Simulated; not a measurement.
input.yaml

```yaml
crystal:
  lattice:
    - [2.4419590063, 0.0, 0.0]
    - [0.0, 2.4419590063, 0.0]
    - [0.0, 0.0, 2.4419590063]
  atoms:
    - { symbol: Si, position: [0.0, 0.0, 0.0] }
hamiltonian:
  xc: pbesol
  pseudopotentials:
    kind: paw
    paw:
      Si: "pseudopotentials/Si.paw"
basis:
  ecutwfc: 420
  fft_grid_basis: typed
kpoints:
  mp_grid: { grid: [14, 14, 14], shift: [0, 0, 0] }
magnetization:
  spin_polarized: false
scf:
  occupations: { method: fermi_dirac, width: 0.1 }
  lower_state_search: "off"
output:
  stress: true
  write_density: true
  write_potential: true
  elf: true
  volumetric_format: npy
```

Output

```
Warning: the record states the generating functional pbe (its physics header spells it `PBE`), which answers neither for hamiltonian.xc's functional nor for the pbesol family's — results may be inconsistent (PPs are generated against a specific XC)
Engine: dft, aarch64-unknown-linux-gnu
Pseudopotentials: kind: paw
Pseudopotential: Si, paw, valence charge 4, recommended cutoff 420 eV (normal) 
Functional definition: PBEsol
  exchange = pbesol_x
  correlation = pbesol_c
Crystal: 1 atoms, lattice volume = 14.562 Å³
Basis set: ecut = 420 eV, 257 PW (Γ)
Bands: 6, of which v1, the nominal top of the filled ones, is band 2 counted from 1 (1 counted from 0)
Symmetry: 48 space group operations
Space group: Pm-3m (ITA 221), of the structure as read, at distance tolerance 2.4e-5 Å
k-points: 120 of 2744
Non-local potential: Si, projectors of the file, l = 0: 2, l = 1: 2, l = 2: 2
PAW form: soft (Blöchl's): semilocal exchange-correlation on the pseudo side does not see the compensation charge
PAW frozen core: Si, regenerated for the run's functional, and the local potential with it (the file was generated under x = pbe(κ = 0.804, μ = 0.2195149727645171), c = pbe(β = 0.06672455060314922))
PAW one-centre angular grid: Si, 110 points (default); XC on 64 Gauss nodes
Initial density: superposition of atomic densities (neutral atoms: chi_scale 0, normalization atom), corrected by the library's trained network
Initial wavefunctions: pseudopotential atomic-orbital guess
Functional: x = pbesol(κ = 0.804, μ = 0.12345679012345678), c = pbesol(β = 0.046)
SCF iter   1: F=—  HF=-621.197885 eV  |F-HF|=—  |Δ(HF+E_count)|=         —  Δρ=2.41e-3  dr2=4.25e-4  ethr=1.77e-3  ⟨swp⟩=5.5  Hψ=6907  notcnv=0
SCF iter   2: F=—  HF=-621.197971 eV  |F-HF|=—  |Δ(HF+E_count)|=   8.55e-5  Δρ=1.25e-3  dr2=1.23e-4  ethr=1.06e-5  ⟨swp⟩=1.5  Hψ=1755  notcnv=0
SCF iter   3: F=—  HF=-621.198008 eV  |F-HF|=—  |Δ(HF+E_count)|=   3.71e-5  Δρ=1.30e-4  dr2=3.15e-6  ethr=3.08e-6  ⟨swp⟩=2.0  Hψ=953  notcnv=0
SCF iter   4: F=—  HF=-621.198005 eV  |F-HF|=—  |Δ(HF+E_count)|=   2.45e-6  Δρ=5.97e-5  dr2=6.55e-7  ethr=7.88e-8  ⟨swp⟩=1.0  Hψ=735  notcnv=0
iter 5 did not close the SCF: its close was put off for the readings that it lacked (scf_convergence_deferred on its scf_iter line)
SCF iter   5: F=-621.198005 eV  HF=-621.198005 eV  |F-HF|=2.67e-9  |Δ(HF+E_count)|=   2.78e-7  Δρ=6.36e-6  dr2=7.06e-9  ethr=1.64e-8  ⟨swp⟩=2.0  Hψ=967  notcnv=0
SCF iter   6: F=-621.198005 eV  HF=-621.198005 eV  |F-HF|=2.76e-10  |Δ(HF+E_count)|=   1.84e-9  Δρ=1.89e-6  dr2=6.57e-10  ethr=1.76e-10  ⟨swp⟩=5.0  Hψ=2823  notcnv=0
SCF 1 converged in 6 iterations: F = -621.198005 eV  dr2 = 6.57e-10
SCF converged after 6 iterations
Free energy (F): -621.198005 eV
Harris-Foulkes:  -621.198005 eV  (|F-HF|=2.76e-10)
Internal energy: -621.186087 eV  (E = F + TS)
E sigma→0 (E₀):  -621.192046 eV
Entropy (-TS):   -0.011918 eV (-11.918 meV/atom)
Fermi energy:    10.222087 eV
--- Per-component energies (eV) ---
  E_band       = 18.049123
  E_kinetic    = 42.420618
  E_local      = -2.788939  (includes V_loc(G=0)·N_el)
  E_nonlocal   = 26.290265
  E_hartree    = 1.460906
  E_xc         = -56.024857
  E_vxc        = -48.541860  (∫ρ·V_xc dr)
  E_paw        = -498.728755  (= ΣΔE_a)
  E_vpaw       = -2.252830  (= ΣTr[D̂ρ^β])
  E_aug_tail   = 0.000006  (compensation charges beyond the density's cutoff)
  E_ewald      = -133.846892
  E_core_change = 0.031561  (= ΣΔE_core)
  E_smearing   = -0.011918  (= −TS)
  E_closure    = 0.000000  (closes the sum)
  Σ components = -621.198005   (vs F -621.198005, Δ=0.00e0)
--- Stress (GPa, compression-positive) ---
       11.502708       0.000000       0.000000
       -0.000000      11.502708       0.000000
        0.000000       0.000000      11.502708
  P = ⅓ Tr σ = 11.5027 GPa (115.027 kbar)
--- Band table (eV; the first three rows and the last of 120) ---
  k-point 0: bands = ["-4.0162", "17.6027", "17.6027", "18.5017", "18.5017", "18.5017"]
  k-point 1: bands = ["-3.8938", "15.4153", "17.7019", "18.6030", "18.6030", "20.4986"]
  k-point 2: bands = ["-3.5275", "12.8359", "17.9937", "18.9058", "18.9058", "22.4509"]
  k-point 119: bands = ["10.7914", "10.7914", "10.7914", "15.0257", "15.0257", "15.0257"]
```

Run time: the PBEsol equation of state behind this took 0.67 s of wall time on 2 threads (processor not recorded). The program was a development build.
